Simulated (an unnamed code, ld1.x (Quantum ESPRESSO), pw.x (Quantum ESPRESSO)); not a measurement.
## scandium (Sc): does the TM potential hold in the solid?

- Element: Sc (Z = 21)
- Generator: ld1.x (Quantum ESPRESSO) 7.5
- Type: norm-conserving Troullier–Martins (Kleinman–Bylander form)
- Functional: PBE
- Relativity: scalar-relativistic
- Frozen core: [Ar]
- Valence charge: 3
- Reference configuration: 3d1 4s2 4p0
- Partial waves: 4s (bound): rc 3.20 bohr; 4p (bound, empty): rc 3.80 bohr; 3d (bound): rc 2.20 bohr
- Local potential: all-electron potential smoothed inside 2.95 bohr (lloc = -1)
- Core correction: a·sin(br)/r model core inside 1.20 bohr

Crystal test: bcc Sc in pw.x 7.5, no spin, 13³ k-points, Fermi–Dirac smearing 0.01 Ry, cutoffs 60/240 Ry. The reference is all-electron LAPW (unnamed code) with the same functional, mesh and smearing; V0 and B0 come from Birch–Murnaghan fits to the pressures at five volumes. Errors are pseudo minus all-electron; Δ is the rms difference of the E(V) curves that follow from these fits, minima aligned, over ±6 % about the mean V0. Mesh and smearing are coarse, so the numbers serve the comparison and aren't converged zero-temperature values; the lattice is a test structure that the element need not adopt.

```csv
V (Å³/atom),P all-electron (GPa),P pseudo (GPa)
23.762,2.92,3.48
24.388,1.38,1.85
25.013,0.01,0.40
25.638,-1.23,-0.91
26.264,-2.35,-2.08
```

All-electron: a0 = 3.685 Å (V0 = 25.02 Å³/atom), B0 = 52.2 GPa.

Pseudopotential: mean pressure error (GPa): +0.40; a0 (Å): 3.694; a0 error (%): +0.24; B0 error (%): +3.1; Δ (meV/atom): 2.1. The largest radius (3.80 bohr) exceeds half the bond length (3.01 bohr), so the spheres overlap, which is one possible source of error among others. The logarithmic derivative shows an extra or strongly shifted pseudo pole above the reference energy (s near 1.57 Ry).

At the middle volume, how do free energy and pressure move when the wave cutoff is lowered (ecutrho kept at four times it)?

```csv
cutoff (Ry),shift of F (meV/atom),shift of P (GPa)
27,+1273.4,-21.33
36,+201.7,-7.05
48,+6.7,-0.40
```

The run at the middle volume (84 k-points, 8 iterations) took about 9.9 s on one core of a shared host (Neoverse-V1, 32 threads, 247 GiB, load 19).
